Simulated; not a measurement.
**Two states of VF₂**

```
V F
1.0
     5.02234    0.00000    0.00000
     0.00000    5.02234    0.00000
     0.00000    0.00000    3.30144
V F
2 4
Direct
  0.00000 0.00000 0.00000
  0.50000 0.50000 0.50000
  0.30400 0.30400 0.00000
  0.69600 0.69600 0.00000
  0.80400 0.19600 0.50000
  0.19600 0.80400 0.50000
```

Method: PBE; PAW, plane waves to 420 eV, 4×4×5 (shifted by 0, 0, 0.5 steps) mesh, fermi-dirac occupations (width 0.1 eV), atoms fixed.

State A: V1 up, V2 up (collinear spin). State B: V1 up, V2 down (collinear spin).

Task: Compare the two self-consistent states.

Result: State A is lower by 1.3 meV an atom at zero smearing.

```
state  free energy (meV/atom)  largest moment in a small sphere (μB)  net moment (μB/cell)  gap on mesh (eV)  pressure (GPa)  largest force (eV/Å)
    A                     0.0                                   2.32                  6.00              0.85            -6.7                  0.14
    B                     1.5                                   2.30                  0.00              1.32            -6.8                  0.17
```

Origin: a known structure type with other elements, at an estimated volume, so it need not be a known compound. Caveats: an odd or shifted mesh can miss the band edges, so this level's true gap may be smaller.

Run times: of two timed runs behind this (inputs of 6 atoms), the shorter needed 44 s of wall time and the longer 51 s, on one thread (processor not recorded). The program was a development build.
